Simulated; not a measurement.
Computed with DFT PBE, scalar-relativistic, plane waves, PAW. All cells share a 420 eV cutoff and Γ-centred k meshes spaced at most about 0.3 Å⁻¹ (about 0.25 or finer for metals, 2π included). No spin polarisation in the final relaxations.

Temperature and zero-point effects are left out. All come from trial cells, and lower structures may exist.

Task: Which of these relaxed structures of HfBr₃ is the lowest in energy?
A.

```cif
data_structure
_symmetry_space_group_name_H-M 'Fm-3m'
_symmetry_Int_Tables_number 225
_cell_length_a 7.0924
_cell_length_b 7.0924
_cell_length_c 7.0924
_cell_angle_alpha 90.000
_cell_angle_beta 90.000
_cell_angle_gamma 90.000
_cell_volume 356.76
loop_
_atom_site_label
_atom_site_type_symbol
_atom_site_symmetry_multiplicity
_atom_site_Wyckoff_symbol
_atom_site_fract_x
_atom_site_fract_y
_atom_site_fract_z
_atom_site_occupancy
Hf1 Hf 4 b 0.50000 0.00000 0.00000 1
Br1 Br 4 a 0.00000 0.00000 0.00000 1
Br2 Br 8 c 0.25000 0.25000 0.75000 1
```

B.

```cif
data_structure
_symmetry_space_group_name_H-M 'Pm-3m'
_symmetry_Int_Tables_number 221
_cell_length_a 5.2827
_cell_length_b 5.2827
_cell_length_c 5.2827
_cell_angle_alpha 90.000
_cell_angle_beta 90.000
_cell_angle_gamma 90.000
_cell_volume 147.42
loop_
_atom_site_label
_atom_site_type_symbol
_atom_site_symmetry_multiplicity
_atom_site_Wyckoff_symbol
_atom_site_fract_x
_atom_site_fract_y
_atom_site_fract_z
_atom_site_occupancy
Hf1 Hf 1 a 0.00000 0.00000 0.00000 1
Br1 Br 3 d 0.00000 0.00000 0.50000 1
```

C.

```cif
data_structure
_symmetry_space_group_name_H-M 'P6/mmm'
_symmetry_Int_Tables_number 191
_cell_length_a 5.1072
_cell_length_b 5.1072
_cell_length_c 5.1948
_cell_angle_alpha 90.000
_cell_angle_beta 90.000
_cell_angle_gamma 120.000
_cell_volume 117.35
loop_
_atom_site_label
_atom_site_type_symbol
_atom_site_symmetry_multiplicity
_atom_site_Wyckoff_symbol
_atom_site_fract_x
_atom_site_fract_y
_atom_site_fract_z
_atom_site_occupancy
Hf1 Hf 1 a 0.00000 0.00000 0.00000 1
Br1 Br 2 c 0.33333 0.66667 0.00000 1
Br2 Br 1 b 0.00000 0.00000 0.50000 1
```

Result: B. It has the ReO3 type, space group Pm-3m (No. 221); the next, C, with the anti-Li3N type, space group P6/mmm (No. 191), lies 243 meV/atom higher. Counting Br atoms around Hf (those within 1.25 times the shortest such distance or 1.15 times the sum of covalent radii, 1.27 where that leaves under three; a plus sign parts nearer from farther groups), the lowest has Hf 6 and the next has Hf 2+6.

Spin–orbit coupling, which can matter for Hf, is left out. In Pm-3m, P6/mmm, Fm-3m an odd number of electrons in the primitive cell allows no gap without spin; a larger cell or a magnetic state could open one. A magnetic state wasn't ruled out in cells without spin, among them Pm-3m, P6/mmm, Fm-3m. Cells relaxed within their symmetry can be saddle points. Some candidate types were left out of the draw beforehand, so a known form may be missing.

Cost: 3 of the runs behind this (PBE cell relaxation; inputs of 4 atoms) took 2.2 to 4.1 min of wall time each, on one thread of Intel Xeon at 2.5 GHz (Skylake/Cascade Lake). Launch command: `dft run input.yaml --threads 1 --pin off --max-ram 2560MiB --backend cpu --events-out ev --progress --plain --runs-dir out`. The hosts were shared with other jobs. The program was a development build.
